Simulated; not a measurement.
# TiGe2: one candidate of a structure search, part 2 of 2

Where does this trial cell of TiGe2 go when cell and atoms are let free?

DFT PBE, scalar-relativistic, plane waves, PAW. Earlier steps stand in the parts before.

## Step 4: Spin check on a coarse mesh

input.yaml reads:

```yaml
crystal:
  lattice:
    - [2.9074928424, 0.0, 0.0]
    - [0.0, 2.9074928424, 0.0]
    - [0.0, 0.0, 6.1442557786]
  atoms:
    - { symbol: Ti, position: [0.5, 0.5, 0.5], spin: 1.0 }
    - { symbol: Ge, position: [0.0, 0.0, 0.7962277694] }
    - { symbol: Ge, position: [0.0, 0.0, 0.2037722306] }
basis:
  ecutwfc: 420
kpoints:
  mp_grid: { grid: [6, 6, 4] }
hamiltonian:
  xc: pbe
scf:
  occupations: { method: gaussian, width: 0.1 }
  lower_state_search: "off"
output:
  forces: true
  stress: true
  eigenvalues: true
  populations: true
magnetization:
  spin_polarized: true
```

Launch:

```console
> dft run input.yaml --threads 1 --pin off --max-ram 2560MiB --backend cpu --events-out ev --progress --plain --runs-dir out
```

The program printed, cut to the lines that bear on the results:

```text
[...]
SCF converged after 17 iterations
Magnetization: -0.0000 μB (20.0000 up, 20.0000 down)
Absolute magnetization: 0.0000 μB (∫|ρ↑−ρ↓|, with the PAW one-centre terms)
Spin contamination: 0.0000 ħ² per cell (⟨S²⟩ above its minimum at these occupations)
Per-site moments (μB) at R_I (Å): [(-2.925394425427793e-7, 1.1326500650487896), (5.1111702488403385e-8, 1.0329236819403662), (5.111170247354905e-8, 1.0329236819403662)]
Free energy (F): -11090.511277 eV
[...]
E sigma→0 (E₀):  -11090.506946 eV
Entropy (-TS):   -0.008663 eV (-2.888 meV/atom)
Fermi energy:    12.724377 eV
[...]
--- Forces (eV/Å), atoms counted from 1 ---
  atom   1  Ti     0.00000000     0.00000000     0.00000000
  atom   2  Ge     0.00000000     0.00000000     0.00613896
  atom   3  Ge     0.00000000     0.00000000    -0.00613896
[...]
--- Stress (GPa, compression-positive) ---
       -0.353551       0.000000       0.000000
        0.000000      -0.353551       0.000000
        0.000000       0.000000       0.292741
  P = ⅓ Tr σ = -0.1381 GPa (-1.381 kbar)
--- Band table (eV; the first three rows and the last of 60) ---
  k-point 0 ↑: bands = ["-44.0349", "-20.4177", "-20.1141", "-20.1141", "-12.0555", "-12.0486", "-12.0353", "-11.9438", "-11.9438", "-11.9231", "-11.9158", "-11.8759", "-11.8759", "-11.8594", "0.2437", "3.1896", "6.5791", "11.6321", "12.5639", "13.8999", "13.8999", "15.4521", "16.2949", [...]
--- Löwdin populations: 3 sites ---
  site symbol       q [e]    m [muB]
     0     Ti     11.5496    -0.0000
     1     Ge     14.1649     0.0000
     2     Ge     14.1649     0.0000
  spilling = 0.003013 (of n_electrons = 40.000000)
```

Wall time 8.4 s (1 thread of Arm Neoverse V2, shared host); peak memory 0.36 GiB.

Per atom:

| atom | Löwdin electrons |
| --- | --- |
| Ti1 | 11.55 |
| Ge2 | 14.17 |
| Ge3 | 14.17 |

The same cell is solved with trial moments on Ti. The largest site moment that stays is 0.00 μB and the cell's total 0.00 μB. The workflow keeps spin only above 0.25 μB on a site, so the next run goes without spin.

## Step 5: Full relaxation

The end of the coarse run is made exact in the group found at a tolerance of 0.06 Å and reduced to its primitive cell.

input.yaml reads:

```yaml
crystal:
  lattice:
    - [2.9074928424, 0.0, 0.0]
    - [0.0, 2.9074928424, 0.0]
    - [0.0, 0.0, 6.1442557786]
  atoms:
    - { symbol: Ti, position: [0.5, 0.5, 0.5] }
    - { symbol: Ge, position: [0.0, 0.0, 0.7962277694] }
    - { symbol: Ge, position: [0.0, 0.0, 0.2037722306] }
basis:
  ecutwfc: 420
kpoints:
  mp_grid: { grid: [16, 16, 8] }
hamiltonian:
  xc: pbe
scf:
  occupations: { method: gaussian, width: 0.1 }
output:
  forces: true
  stress: true
  eigenvalues: true
relax:
  adjacent_minimum: "off"
  f_tol: 0.01
  max_steps: 80
  cell: { stress_tol: 0.05 }
```

Launch:

```console
> dft run input.yaml --threads 1 --pin off --max-ram 2560MiB --backend cpu --events-out ev --progress --plain --runs-dir out
```

The program printed:

```text
Warning: RAYON_NUM_THREADS=1 ignored (pool sized by the plan → 1); use --threads N
[... 9 set-up lines as earlier in the session ...]
Crystal: 3 atoms, lattice volume = 51.941 Å³
Basis set: ecut = 420 eV, 1017 PW (Γ), exchange–correlation on 40×40×90 points (8 copies of the dense FFT grid, shifted against one another)
Bands: 24, of which v1, the nominal top of the filled ones, is band 20 counted from 1 (19 counted from 0)
[... 1 set-up line as earlier in the session ...]
Space group: P4/mmm (ITA 123), of the structure as read, at distance tolerance 3.7e-5 Å
k-points: 225 of 2048
[... 8 set-up lines as earlier in the session ...]
SCF iter   1: F=—  HF=-11090.581561 eV  |F-HF|=—  |Δ(HF+E_count)|=         —  Δρ=5.70e-3  dr2=5.33e-2  ethr=1.77e-3  ⟨swp⟩=5.0  Hψ=19526  notcnv=0
preconditioner: auto → Kerker (q_TF=auto, 2.612 Å⁻¹)  [metal: Δε(μ)=0.036 eV  Ē_g=18.728 eV  σ=0.100 eV  W_gap=0.20  n_scr=16 (ndim 8)  ℏωp=29.1 eV  f_vac=0.003  D(μ)=0.56/eV (n_scr^D=2)]
SCF iter   2: F=—  HF=-11090.576310 eV  |F-HF|=—  |Δ(HF+E_count)|=   5.25e-3  Δρ=2.45e-3  dr2=5.88e-3  ethr=1.33e-4  ⟨swp⟩=2.0  Hψ=8081  notcnv=0  defer=2
SCF iter   3: F=—  HF=-11090.575522 eV  |F-HF|=—  |Δ(HF+E_count)|=   7.87e-4  Δρ=1.34e-3  dr2=3.63e-3  ethr=1.47e-5  ⟨swp⟩=1.9  Hψ=6467  notcnv=0  defer=2
SCF iter   4: F=—  HF=-11090.574908 eV  |F-HF|=—  |Δ(HF+E_count)|=   6.14e-4  Δρ=3.85e-4  dr2=1.41e-4  ethr=9.08e-6  ⟨swp⟩=2.0  Hψ=6314  notcnv=0  defer=2
SCF iter   5: F=—  HF=-11090.574884 eV  |F-HF|=—  |Δ(HF+E_count)|=   2.43e-5  Δρ=1.78e-4  dr2=3.14e-5  ethr=3.53e-7  ⟨swp⟩=2.0  Hψ=8984  notcnv=0  defer=2
SCF iter   6: F=—  HF=-11090.574961 eV  |F-HF|=—  |Δ(HF+E_count)|=   7.71e-5  Δρ=8.76e-5  dr2=7.39e-6  ethr=7.85e-8  ⟨swp⟩=2.0  Hψ=8821  notcnv=0  defer=2
SCF iter   7: F=—  HF=-11090.574962 eV  |F-HF|=—  |Δ(HF+E_count)|=   1.14e-6  Δρ=2.28e-5  dr2=3.52e-7  ethr=1.85e-8  ⟨swp⟩=2.0  Hψ=6677  notcnv=0  defer=2
SCF iter   8: F=-11090.574962 eV  HF=-11090.574962 eV  |F-HF|=1.80e-8  |Δ(HF+E_count)|=   1.64e-7  Δρ=9.31e-6  dr2=5.14e-8  ethr=2.50e-10  ⟨swp⟩=4.9  Hψ=18836  notcnv=0
SCF 1 converged in 8 iterations: F = -11090.574962 eV  dr2 = 5.14e-8
relax step   1: F+E_penalty+E_count = -11090.57496219 eV  Δ(F+E_penalty+E_count) = +0.000e0 eV  max|allowed force component| = 4.336e-2 eV/Å  Δτ_max = 0.0000 Å  P = +0.012 GPa  Ω = 51.941 Å³  (8 SCF iters, dr2 threshold 1.00e-7 eV, accepted)
Crystal: 3 atoms, lattice volume = 51.800 Å³
Basis set: ecut = 420 eV, 993 PW (Γ), exchange–correlation on 40×40×90 points (8 copies of the dense FFT grid, shifted against one another)
[... 2 set-up lines as earlier in the session ...]
iter 1 solved again at ethr=5.61e-7 eV; its pass at ethr=3.10e-3 eV (dr2=2.24e-4 eV) is discarded
SCF iter   1: F=—  HF=-11090.575571 eV  |F-HF|=—  |Δ(HF+E_count)|=         —  Δρ=8.30e-4  dr2=2.62e-4  ethr=5.61e-7  ⟨swp⟩=2.3  Hψ=27655  notcnv=0
preconditioner: auto → Kerker (q_TF=auto, 2.613 Å⁻¹)  [metal: Δε(μ)=0.019 eV  Ē_g=18.812 eV  σ=0.100 eV  W_gap=0.11  n_scr=16 (ndim 8)  ℏωp=29.2 eV  f_vac=0.002  D(μ)=0.68/eV (n_scr^D=2)]
SCF iter   2: F=—  HF=-11090.575631 eV  |F-HF|=—  |Δ(HF+E_count)|=   6.00e-5  Δρ=5.01e-4  dr2=1.11e-4  ethr=5.61e-7  ⟨swp⟩=1.0  Hψ=5403  notcnv=0
SCF iter   3: F=—  HF=-11090.575614 eV  |F-HF|=—  |Δ(HF+E_count)|=   1.72e-5  Δρ=5.91e-5  dr2=1.87e-6  ethr=2.77e-7  ⟨swp⟩=2.0  Hψ=6434  notcnv=0
iter 4 did not close the SCF: its close was put off for the readings that it lacked (scf_convergence_deferred on its scf_iter line)
SCF iter   4: F=-11090.575613 eV  HF=-11090.575613 eV  |F-HF|=2.45e-7  |Δ(HF+E_count)|=   2.11e-7  Δρ=2.29e-5  dr2=2.75e-7  ethr=4.67e-9  ⟨swp⟩=2.0  Hψ=8989  notcnv=0
iter 5 did not close the SCF: its close was put off for the readings that it lacked (scf_convergence_deferred on its scf_iter line)
SCF iter   5: F=-11090.575613 eV  HF=-11090.575613 eV  |F-HF|=4.58e-8  |Δ(HF+E_count)|=   5.91e-8  Δρ=9.69e-6  dr2=4.67e-8  ethr=6.87e-10  ⟨swp⟩=2.0  Hψ=8798  notcnv=0
SCF iter   6: F=-11090.575613 eV  HF=-11090.575613 eV  |F-HF|=1.41e-9  |Δ(HF+E_count)|=   1.79e-8  Δρ=2.97e-6  dr2=7.01e-9  ethr=1.17e-10  ⟨swp⟩=2.0  Hψ=17572  notcnv=0
SCF 2 converged in 6 iterations: F = -11090.575613 eV  dr2 = 7.01e-9
relax step   2: F+E_penalty+E_count = -11090.57561323 eV  Δ(F+E_penalty+E_count) = -6.510e-4 eV  max|allowed force component| = 4.229e-2 eV/Å  Δτ_max = 0.0078 Å  P = +0.031 GPa  Ω = 51.800 Å³  energy of the carried Pulay correction = +2.691e-5 eV  (6 SCF iters, dr2 threshold 3.00e-7 eV, accepted)
Crystal: 3 atoms, lattice volume = 51.853 Å³
iter 1 solved again at ethr=5.99e-8 eV; its pass at ethr=3.10e-3 eV (dr2=2.40e-5 eV) is discarded
SCF iter   1: F=—  HF=-11090.575760 eV  |F-HF|=—  |Δ(HF+E_count)|=         —  Δρ=2.97e-4  dr2=3.09e-5  ethr=5.99e-8  ⟨swp⟩=2.5  Hψ=26532  notcnv=0
preconditioner: auto → Kerker (q_TF=auto, 2.613 Å⁻¹)  [metal: Δε(μ)=0.021 eV  Ē_g=18.809 eV  σ=0.100 eV  W_gap=0.12  n_scr=16 (ndim 8)  ℏωp=29.2 eV  f_vac=0.003  D(μ)=0.67/eV (n_scr^D=2)]
SCF iter   2: F=—  HF=-11090.575839 eV  |F-HF|=—  |Δ(HF+E_count)|=   7.95e-5  Δρ=1.78e-4  dr2=1.34e-5  ethr=5.99e-8  ⟨swp⟩=1.1  Hψ=5432  notcnv=0
SCF iter   3: F=—  HF=-11090.575838 eV  |F-HF|=—  |Δ(HF+E_count)|=   1.48e-6  Δρ=5.22e-5  dr2=1.91e-6  ethr=3.34e-8  ⟨swp⟩=2.0  Hψ=6388  notcnv=0
SCF iter   4: F=—  HF=-11090.575837 eV  |F-HF|=—  |Δ(HF+E_count)|=   3.48e-7  Δρ=1.70e-5  dr2=1.34e-7  ethr=4.78e-9  ⟨swp⟩=2.0  Hψ=9591  notcnv=0
SCF iter   5: F=-11090.575837 eV  HF=-11090.575837 eV  |F-HF|=5.53e-9  |Δ(HF+E_count)|=   2.50e-9  Δρ=4.88e-6  dr2=1.28e-8  ethr=2.79e-10  ⟨swp⟩=4.0  Hψ=16419  notcnv=0
SCF 3 converged in 5 iterations: F = -11090.575837 eV  dr2 = 1.28e-8
relax step   3: F+E_penalty+E_count = -11090.57583731 eV  Δ(F+E_penalty+E_count) = -2.241e-4 eV  max|allowed force component| = 5.908e-3 eV/Å  Δτ_max = 0.0030 Å  P = +0.014 GPa  Ω = 51.853 Å³  energy of the carried Pulay correction = +1.675e-5 eV  (5 SCF iters, dr2 threshold 1.12e-7 eV, accepted)
Crystal: 3 atoms, lattice volume = 51.856 Å³
iter 1 solved again at ethr=1.68e-10 eV; its pass at ethr=3.10e-3 eV (dr2=6.74e-8 eV) is discarded
SCF iter   1: F=—  HF=-11090.575758 eV  |F-HF|=—  |Δ(HF+E_count)|=         —  Δρ=1.31e-5  dr2=6.98e-8  ethr=1.68e-10  ⟨swp⟩=2.2  Hψ=26112  notcnv=0
preconditioner: auto → Kerker (q_TF=auto, 2.613 Å⁻¹)  [metal: Δε(μ)=0.019 eV  Ē_g=18.810 eV  σ=0.100 eV  W_gap=0.11  n_scr=16 (ndim 8)  ℏωp=29.2 eV  f_vac=0.003  D(μ)=0.67/eV (n_scr^D=2)]
SCF iter   2: F=—  HF=-11090.575839 eV  |F-HF|=—  |Δ(HF+E_count)|=   8.18e-5  Δρ=7.85e-6  dr2=3.07e-8  ethr=1.68e-10  ⟨swp⟩=2.0  Hψ=8956  notcnv=0
SCF iter   3: F=—  HF=-11090.575839 eV  |F-HF|=—  |Δ(HF+E_count)|=  1.53e-10  Δρ=2.50e-6  dr2=7.26e-9  ethr=7.68e-11  ⟨swp⟩=2.3  Hψ=7443  notcnv=0
SCF iter   4: F=-11090.575839 eV  HF=-11090.575839 eV  |F-HF|=3.04e-10  |Δ(HF+E_count)|=   1.39e-9  Δρ=1.23e-6  dr2=1.22e-9  ethr=1.66e-11  ⟨swp⟩=4.0  Hψ=15855  notcnv=0
SCF 4 converged in 4 iterations: F = -11090.575839 eV  dr2 = 1.22e-9
relax step   4: F+E_penalty+E_count = -11090.57583944 eV  Δ(F+E_penalty+E_count) = -2.129e-6 eV  max|allowed force component| = 2.776e-3 eV/Å  Δτ_max = 0.0002 Å  P = +0.008 GPa  Ω = 51.856 Å³  energy of the carried Pulay correction = +1.616e-5 eV  (4 SCF iters, dr2 threshold 6.65e-9 eV, accepted)
Initial wavefunctions: pseudopotential atomic-orbital guess (no wavefunctions were taken with the density)
iter 1 solved again at ethr=2.18e-8 eV; its pass at ethr=3.10e-3 eV (dr2=8.74e-6 eV) is discarded
SCF iter   1: F=—  HF=-11090.575437 eV  |F-HF|=—  |Δ(HF+E_count)|=         —  Δρ=2.92e-4  dr2=9.28e-7  ethr=2.18e-8  ⟨swp⟩=3.1  Hψ=33925  notcnv=0
preconditioner: auto → Kerker (q_TF=auto, 2.613 Å⁻¹)  [metal: Δε(μ)=0.019 eV  Ē_g=18.810 eV  σ=0.100 eV  W_gap=0.11  n_scr=16 (ndim 8)  ℏωp=29.2 eV  f_vac=0.002  D(μ)=0.67/eV (n_scr^D=2)]
SCF iter   2: F=—  HF=-11090.575747 eV  |F-HF|=—  |Δ(HF+E_count)|=   3.11e-4  Δρ=1.48e-4  dr2=2.39e-7  ethr=2.32e-9  ⟨swp⟩=2.0  Hψ=6495  notcnv=0
SCF iter   3: F=—  HF=-11090.575820 eV  |F-HF|=—  |Δ(HF+E_count)|=   7.22e-5  Δρ=4.95e-6  dr2=1.08e-8  ethr=5.96e-10  ⟨swp⟩=2.0  Hψ=6357  notcnv=0
SCF iter   4: F=—  HF=-11090.575820 eV  |F-HF|=—  |Δ(HF+E_count)|=   2.90e-8  Δρ=1.00e-6  dr2=1.16e-9  ethr=2.69e-11  ⟨swp⟩=2.0  Hψ=9668  notcnv=0
SCF iter   5: F=—  HF=-11090.575820 eV  |F-HF|=—  |Δ(HF+E_count)|=  8.97e-10  Δρ=4.67e-7  dr2=3.69e-10  ethr=2.90e-12  ⟨swp⟩=1.4  Hψ=5511  notcnv=0
SCF iter   6: F=—  HF=-11090.575820 eV  |F-HF|=—  |Δ(HF+E_count)|=  6.00e-11  Δρ=2.47e-7  dr2=9.53e-11  ethr=1.00e-12  ⟨swp⟩=2.2  Hψ=6537  notcnv=0
SCF iter   7: F=-11090.575820 eV  HF=-11090.575820 eV  |F-HF|=1.82e-12  |Δ(HF+E_count)|=  3.64e-12  Δρ=1.48e-7  dr2=2.51e-11  ethr=1.00e-12  ⟨swp⟩=5.0  Hψ=20168  notcnv=0
SCF 5 converged in 7 iterations: F = -11090.575820 eV  dr2 = 2.51e-11
relax step   5: F+E_penalty+E_count = -11090.57581962 eV  Δ(F+E_penalty+E_count) = +1.982e-5 eV  max|allowed force component| = 2.775e-3 eV/Å  Δτ_max = 0.0000 Å  P = +0.008 GPa  Ω = 51.856 Å³  stress off target by 2.46e-2 GPa  SCF on the basis re-selected at this cell (its energy is not comparable with the rows above)  (7 SCF iters)
basis re-selected at this cell: Δ(F+E_penalty+E_count) = +1.982e-5 eV, ΔP = -0.000 GPa vs the last step (what re-selecting the basis moved, of the pressure what is left beyond the Pulay correction that the steps carried, after the strain that the cell walked since its last selection, with what the two solves' SCF thresholds leave and, on support functions, any second-order correction that the steps lacked; it is no measure of the basis error at this ecutwfc). This SCF's stress stands 2.46e-2 GPa from its target on what of the cell is left free (relax.cell.stress_tol is 5.00e-2 GPa) and its largest allowed force component is 2.78e-3 eV/Å (relax.f_tol is 1.00e-2 eV/Å): within both
SCF converged after 7 iterations
Free energy (F): -11090.575820 eV
Harris-Foulkes:  -11090.575820 eV  (|F-HF|=1.82e-12)
Internal energy: -11090.572452 eV  (E = F + TS)
E sigma→0 (E₀):  -11090.574136 eV
Entropy (-TS):   -0.003368 eV (-1.123 meV/atom)
Fermi energy:    12.763207 eV
--- Per-component energies (eV) ---
  E_band       = -350.055623
  E_kinetic    = 497.381205
  E_local      = -5100.078299  (includes V_loc(G=0)·N_el)
  E_nonlocal   = 844.517580
  E_hartree    = 2228.360606
  E_xc         = -250.066779
  E_vxc        = -253.196135  (∫ρ·V_xc dr)
  E_paw        = -5086.766577  (= ΣΔE_a)
  E_vpaw       = -795.402037  (= ΣTr[D̂ρ^β])
  E_aug_tail   = 0.000746  (compensation charges beyond the density's cutoff)
  E_ewald      = -4223.920933
  E_smearing   = -0.003368  (= −TS)
  E_closure    = -0.000000  (closes the sum)
  Σ components = -11090.575820   (vs F -11090.575820, Δ=0.00e0)
--- Forces (eV/Å), atoms counted from 1 ---
  atom   1  Ti     0.00000000     0.00000000     0.00000000
  atom   2  Ge     0.00000000     0.00000000    -0.00277544
  atom   3  Ge     0.00000000     0.00000000     0.00277544
  max |Σ_I F_I| component: 4.34e-19 eV/Å
--- Stress (GPa, compression-positive) ---
       -0.000171       0.000000       0.000000
        0.000000      -0.000171       0.000000
        0.000000       0.000000       0.024581
  P = ⅓ Tr σ = 0.0081 GPa (0.081 kbar)
--- Band table (eV; the first three rows and the last of 225) ---
  k-point 0: bands = ["-44.1074", "-20.4984", "-20.1696", "-20.1696", "-11.9962", "-11.9935", "-11.9802", "-11.8840", "-11.8840", "-11.8641", "-11.8569", "-11.8164", "-11.8164", "-11.8013", "0.2641", "3.1812", "6.5906", "11.5993", "12.4885", "13.8926", "13.8926", "15.4303", "16.2270", "17.1421"]
  k-point 1: bands = ["-44.1074", "-20.4984", "-20.1696", "-20.1696", "-11.9950", "-11.9934", "-11.9803", "-11.8842", "-11.8842", "-11.8640", "-11.8569", "-11.8162", "-11.8162", "-11.8024", "0.3171", "2.9760", "6.9018", "11.5998", "12.3032", "13.8727", "13.8727", "15.4303", "15.9840", "17.2536"]
  k-point 2: bands = ["-44.1074", "-20.4985", "-20.1696", "-20.1696", "-11.9931", "-11.9922", "-11.9805", "-11.8848", "-11.8848", "-11.8640", "-11.8570", "-11.8156", "-11.8156", "-11.8053", "0.4677", "2.5279", "7.6699", "11.6011", "11.7370", "13.8268", "13.8268", "15.4303", "15.5565", "17.5707"]
  k-point 224: bands = ["-44.0202", "-20.5050", "-20.5050", "-20.4007", "-11.9466", "-11.9411", "-11.9313", "-11.9313", "-11.9290", "-11.8460", "-11.8460", "-11.8070", "-11.8013", "-11.7356", "6.5062", "6.8484", "8.9128", "8.9128", "11.0702", "11.0702", "13.2842", "13.7838", "14.1132", "14.3876"]
--- Relaxed structure (4 steps of the walk, 4 accepted, 1 SCFs on fresh bases) ---
  F+E_penalty+E_count = -11090.57581962 eV   max|allowed force component| = 2.775e-3 eV/Å   (the final SCF, on the basis selected at the relaxed cell)
  cell:  # Å, volume = 51.8560 Å³
    - [2.899199666414008, 7.474701047802612e-35, 0.0]
    - [7.474701047802612e-35, 2.899199666414008, 0.0]
    - [0.0, 0.0, 6.169392729935624]
  atoms:
    - { symbol: Ti, position: [0.5, 0.5, 0.5] }
    - { symbol: Ge, position: [-6.9067622570555275e-37, 2.1562574851295305e-37, 0.7969869072590311] }
    - { symbol: Ge, position: [-6.9067622570555275e-37, 3.450011976207248e-37, 0.20301309274096896] }
```

Run time: 72 s. Hardware: 1 thread of Arm Neoverse V2, shared host; peak memory 0.51 GiB.

Step by step:

```
step  energy from step 1 (eV/cell)  largest force component (eV/Å)  pressure (GPa)  volume (Å³)
   1                        0.0000                          0.0434            0.01        51.94
   2                       -0.0007                          0.0423            0.03        51.80
   3                       -0.0009                          0.0059            0.01        51.85
   4                       -0.0009                          0.0028            0.01        51.86
   5                       -0.0009                          0.0028            0.01        51.86
```

Step 1 is the start. Step 5 repeats the geometry before it on a plane-wave basis chosen anew for that cell, so its energy need not be comparable with the rows above.

|  | before | after | change |
| --- | --- | --- | --- |
| a (Å) | 2.907 | 2.899 | -0.3 % |
| b (Å) | 2.907 | 2.899 | -0.3 % |
| c (Å) | 6.144 | 6.169 | +0.4 % |
| volume (Å³/atom) | 17.31 | 17.29 | -0.2 % |
| shortest distance (Å) | 2.504 | 2.505 | 0.0 % |
| space group (0.01 Å) | P4/mmm | P4/mmm | same |

Forces and stress were held to the start's 16 operations: a distortion of lower symmetry was not tested.

## Step 6: Changed: mp_grid.shift [0.5, 0.5, 0.5], n_extra_bands 2

input.yaml reads:

```yaml
crystal:
  lattice:
    - [2.8991996664, 0.0, 0.0]
    - [0.0, 2.8991996664, 0.0]
    - [0.0, 0.0, 6.1693927299]
  atoms:
    - { symbol: Ti, position: [0.5, 0.5, 0.5] }
    - { symbol: Ge, position: [0.0, 0.0, 0.7969869073] }
    - { symbol: Ge, position: [0.0, 0.0, 0.2030130927] }
basis:
  ecutwfc: 420
kpoints:
  mp_grid: { grid: [16, 16, 8], shift: [0.5, 0.5, 0.5] }
hamiltonian:
  xc: pbe
scf:
  occupations: { method: gaussian, width: 0.1 }
  n_extra_bands: 2
output:
  forces: true
  eigenvalues: true
  stress: true
```

Launch:

```console
> dft run input.yaml --threads 1 --pin off --max-ram 2560MiB --backend cpu --events-out ev --progress --plain --runs-dir out
```

The program printed, cut to the lines that bear on the results:

```text
Warning: RAYON_NUM_THREADS=1 ignored (pool sized by the plan → 1); use --threads N
scf.n_extra_bands = 2 over 20 filled bands (N_el = 40.0): the run solves 22 bands
[...]
[... 4 set-up lines as earlier in the session ...]
[...]
Crystal: 3 atoms, lattice volume = 51.856 Å³
Basis set: ecut = 420 eV, 993 PW (Γ), exchange–correlation on 40×40×90 points (8 copies of the dense FFT grid, shifted against one another)
Bands: 22, of which v1, the nominal top of the filled ones, is band 20 counted from 1 (19 counted from 0)
[... 2 set-up lines as earlier in the session ...]
k-points: 144 of 2048
[...]
SCF iter   1: F=—  HF=-11090.575494 eV  |F-HF|=—  |Δ(HF+E_count)|=         —  Δρ=5.18e-3  dr2=4.44e-2  ethr=1.77e-3  ⟨swp⟩=4.8  Hψ=11423  notcnv=0
[...]
SCF iter   8: F=-11090.569945 eV  HF=-11090.569945 eV  |F-HF|=2.53e-8  |Δ(HF+E_count)|=   1.74e-7  Δρ=9.32e-6  dr2=5.71e-8  ethr=2.50e-10  ⟨swp⟩=4.4  Hψ=10898  notcnv=0
[...]
SCF converged after 8 iterations
Free energy (F): -11090.569945 eV
[...]
E sigma→0 (E₀):  -11090.567211 eV
Entropy (-TS):   -0.005468 eV (-1.823 meV/atom)
Fermi energy:    12.783404 eV
[...]
--- Forces (eV/Å), atoms counted from 1 ---
  atom   1  Ti     0.00000000     0.00000000     0.00000000
  atom   2  Ge     0.00000000     0.00000000    -0.00013656
  atom   3  Ge     0.00000000     0.00000000     0.00013656
[...]
--- Stress (GPa, compression-positive) ---
        0.115422       0.000000       0.000000
        0.000000       0.115422       0.000000
        0.000000       0.000000       0.200743
  P = ⅓ Tr σ = 0.1439 GPa (1.439 kbar)
--- Band table (eV; the first three rows and the last of 144) ---
[... band rows left out ...]
[...]
```

It took 7.8 s on 1 thread of Arm Neoverse V2, shared host; peak memory 0.41 GiB.

| run | ending | energy change | pressure (GPa) | gap (eV) | force (eV/Å) | cycles | time |
| --- | --- | --- | --- | --- | --- | --- | --- |
| step 5 | converged | 0 | 0.0 | 0.00 | 0.00 | - | 72 s |
| variant | converged | +2.0 meV/atom | 0.1 | 0.00 | 0.00 | 8 | 7.8 s |

Changing the k-point mesh and band count moves the energy by +2.0 meV/atom. The energy is not variational in the mesh, so the sign tells nothing. The other settings changed steer the path, not the converged energy, so the shift is the mesh's.

## Step 7: Outcome

This closing draws on all 2 parts. Changes of volume or cell count from the first structure of part 1.

| quantity | value |
| --- | --- |
| symmetry at the end (tolerance 0.05 Å) | space group P4/mmm (No. 123) |
| conventional cell | a = 2.899 Å, b = 2.899 Å, c = 6.169 Å, α = 90.00°, β = 90.00°, γ = 90.00° |
| volume | 17.29 Å³/atom |
| energy over the elements | -0.32 eV/atom |
| gap on the mesh | none (metal) |

**Reading.** The space group P4/mmm (No. 123) is kept, and the volume per atom shrinks by 4.3 % from the first guess. A negative formation energy is needed for stability but isn't enough; other structures and compounds were not set against it here. No finished test with a distortion of lower symmetry is shown, so the end may be a saddle point. Other magnetic orders were not searched.
